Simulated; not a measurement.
**What DFT gives for SbRu**

```
CELL_PARAMETERS angstrom
4.15749 4.15749 0.00000
4.15749 -4.15749 0.00000
0.00000 0.00000 5.25324
ATOMIC_POSITIONS crystal
Sb 0.25000 0.75000 0.23560
Sb 0.75000 0.25000 0.23560
Sb 0.25000 0.25000 0.76440
Sb 0.75000 0.75000 0.76440
Ru 0.00000 0.00000 0.00000
Ru 0.50000 0.50000 0.00000
Ru 0.00000 0.50000 0.00000
Ru 0.50000 0.00000 0.00000
```

The numbers come from plane-wave PAW DFT: PBE, collinear spin, 420 eV, 4×4×5 Γ-centred k points, fermi-dirac occupations (width 0.0232 eV). Nothing was relaxed.

The state carries no moments; the state need not be the lowest.

**Question.** Where is the largest force?

**Answer.** The largest is on Sb1 (and as large on other atoms): 3.97 eV/Å, components (0.00, 0.00, 3.97). It makes 121° with the line to a nearest neighbour, Ru5 at 2.42 Å.

**Question.** Describe some of the short contacts.

**Answer.** Sb–Ru at 2.42 Å: least valence density 0.64 e/Å³ and ELF 0.40 there. Both are smooth PAW fields, read partly inside the augmentation spheres.

**Question.** Is there a gap?

**Answer.** It is a metal, with about 8.8 states/eV a cell as the mean within 0.25 eV of the Fermi level, mostly Ru d (71 %) and Sb p (21 %).

**Question.** How is the charge shared?

**Answer.** Bader charges in e: Sb +0.40, Ru -0.40. In the mean Sb gives up most and Ru takes most.

**Question.** What is the formation energy?

**Answer.** 0.67 eV an atom against the elements' usual phases (free molecules for gases, crystals otherwise, with no correction for O₂ or N₂), so at this geometry it isn't bound against them. Relaxing would lower it.

Origin: a known structure type with other elements, at an estimated volume, so it need not be a known compound. Caveats: atoms or cell far from equilibrium.

Time and hardware: the run behind this (8 atoms in its input) took 1.7 min of wall time on one thread (processor not recorded). The program was a development build.
